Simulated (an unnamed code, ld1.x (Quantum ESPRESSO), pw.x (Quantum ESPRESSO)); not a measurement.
From atom to crystal: PAW potential for silicon (Si)

silicon (Si), PAW, made with ld1.x (Quantum ESPRESSO) 7.5 (PBE, scalar-relativistic). Core [Ne], reference 3s1.75 3p2.25. Waves: 3s (bound): rcut 1.85, rcutus 2.05 bohr; 3s channel at -0.5 Ry: rcut 1.85, rcutus 2.05 bohr; 3p (bound): rcut 1.60, rcutus 1.85 bohr; 3p channel at 0.4 Ry: rcut 1.60, rcutus 1.85 bohr; 3d channel at -0.05 Ry: rcut 1.95, rcutus 2.25 bohr; 3d channel at 1.3 Ry: rcut 1.95, rcutus 2.25 bohr. Local part: all-electron potential smoothed inside 1.55 bohr (lloc = -1). Core correction: Bessel-smoothed model core inside 0.98 bohr. Augmentation charge: PSQ, radius 1.60 bohr.

Crystal test: fcc Si in pw.x 7.5, no spin, 15³ k-points, Fermi–Dirac smearing 0.01 Ry, cutoffs 40/320 Ry. The reference is all-electron LAPW (unnamed code) with the same functional, mesh and smearing; V0 and B0 come from Birch–Murnaghan fits to the pressures at five volumes. Errors are pseudo minus all-electron; Δ is the rms difference of the E(V) curves that follow from these fits, minima aligned, over ±6 % about the mean V0. Mesh and smearing are coarse, so the numbers serve the comparison and aren't converged zero-temperature values; the lattice is a test structure that the element need not adopt.

All-electron: a0 = 3.869 Å (V0 = 14.48 Å³/atom), B0 = 82.7 GPa.

Problem. How far does the potential miss the all-electron equation of state?

Solution. mean pressure error (GPa): +0.08; a0 (Å): 3.870; a0 error (%): +0.03; B0 error (%): +0.1; Δ (meV/atom): 0.2.

| V (Å³/atom) | P all-electron (GPa) | P pseudo (GPa) |
| --- | --- | --- |
| 13.704 | 5.12 | 5.22 |
| 14.064 | 2.56 | 2.65 |
| 14.425 | 0.32 | 0.40 |
| 14.786 | -1.65 | -1.58 |
| 15.146 | -3.38 | -3.33 |

Problem. At the middle volume, how do free energy and pressure move when the wave cutoff is lowered (ecutrho held at 320 Ry)?

Solution.

```json
{"cutoff (Ry)": "18", "shift of F (meV/atom)": "+6.2", "shift of P (GPa)": "-0.14"}
{"cutoff (Ry)": "24", "shift of F (meV/atom)": "+1.9", "shift of P (GPa)": "-0.03"}
{"cutoff (Ry)": "32", "shift of F (meV/atom)": "+0.4", "shift of P (GPa)": "-0.01"}
```

The run at the middle volume (120 k-points, 6 iterations) took about 6.7 s on one core of a shared host (Neoverse-V2, 32 threads, 247 GiB, load 47).
